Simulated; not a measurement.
# PbO-type CeN

The computed numbers are results of PBEsol, scalar-relativistic (collinear spin) in a plane-wave PAW code at 420 eV, 8×8×6 k-mesh, Gaussian smearing of 0.05 eV; PAW files: the program's generated set soft_2.

```
Ce N
1.0
     4.07209    0.00000    0.00000
     0.00000    4.07209    0.00000
     0.00000    0.00000    5.62897
Ce N
2 2
Direct
  0.50000 0.00000 0.18038
  0.00000 0.50000 0.81962
  0.00000 0.00000 0.00000
  0.50000 0.50000 0.00000
```

This is a trial structure; measured cells of the compound in the Crystallography Open Database are in space group Fm-3m (rock salt).

Magnetic state: ferromagnetic, site spin moments Ce 0.43 μB.

Path: Γ–X–M–Γ–Z–R–A–Z | X–R | M–A, with Γ = (0.000, 0.000, 0.000), X = (0.000, 0.500, 0.000), M = (0.500, 0.500, 0.000), Z = (0.000, 0.000, 0.500), R = (0.000, 0.500, 0.500), A = (0.500, 0.500, 0.500) in reciprocal vectors of the calculation's cell.

Is it a metal or an insulator, and if it has a gap, where are the band edges on this path?

A metal: bands cross the Fermi level.

Bands as a text map, energy in eV from the Fermi level (dashes), each leg drawn with the same width, + spin up, o spin down, # both:
```
  2.86 |  #o     +o      o++o      ooo+         + ++ o+ #o               o+
  2.57 |o#        +o    o+o +ooo###+++ +o        +   +   +             oo  
  2.29 |+  +o      +oooooo+  +++                  ++#+             oooo  ++
  2.00 |     o      #  #++              +o      oooo                  ###oo
  1.71 |   o#o    oo ###oo                    oo +++#o             ### ++++
  1.43 |ooo+++oooo+###+#++#oooooooooooooo#ooooo##  #+#ooooooooooooo+###    
  1.14 |++#oo +++#o +####+ +++++++++++###++###+  oo#+ ###++++++######oooooo
  0.86 |oo###ooooo##o###oo##oooooooooo#####oo############oooooooooo########
  0.57 |oo###########ooo####ooooo############oo####################ooooo###
  0.29 |####+##############################+++##################+++########
  0.00 |++++##o--+++++++++#+++++++##++++++++++++++++++++++-----++++++++++++
 -0.29 |  oo +    +++++++  o    oo ++++ +++    +++++++  ++    ++   ++++++++
 -0.57 |oo    ++++       ++ oooo       +              ++  ++++             
 -0.86 |   ++++                    ++++                 ++                 
 -1.14 |  +                +     ++                                        
 -1.43 | +                  +  ++                                          
 -1.71 |+               ###  ++                     ##o                    
 -2.00 |           o####   #           oo      o####  +#           ########
 -2.29 |##ooooo  o#+   +    ###########++#o   #+   +o   ##                 
 -2.57 |  ##+++o#+      #   #        +#o  + ##      +   # ooooo            
 -2.86 |    #o +     ### # o           +#  #    o##### #  +++++############
 -3.14 |  o##########   ####o    oooo###########+  + ###oo#########        
 -3.43 |#######+#o      +########++++++######o      ##  ++++++++###        
 -3.71 |#####+   +#oo  oo#########o    ###   +#########o             ooo###
 -4.00 |    #      ++###++#       +#### #           +# +##         ##+++   
 -4.29 |  o#               #          o#              #o                   
 -4.57 |##+                 ##########+                +##                 
 -4.86 |                                                                   
        Γ      X      M      Γ      Z      R      A      ZX       RM      A
```

Formal charges Ce³⁺, N³⁻ leave Ce³⁺ with an open 4f¹ shell. Nothing in this functional splits the part-filled shell enough, so f states lie at the Fermi level.

These numbers lack spin–orbit coupling. The run wasn't fully tested for a lower electronic state. Site moments are of spin, integrated over atomic spheres. Only parallel moments were tried, so the real magnetic order may be another.

The open shells may stand above their lowest state, and forces and pressures are less sure for it.

The run behind this (4 atoms in its input, 2 SCF iterations) took 25 s (wall time) on 4 threads (processor not recorded). Command: `dft run input.yaml --threads 4 --pin off --max-ram 4096MiB --backend cpu --events-out ev --progress --plain --runs-dir out`. The program was a development build.
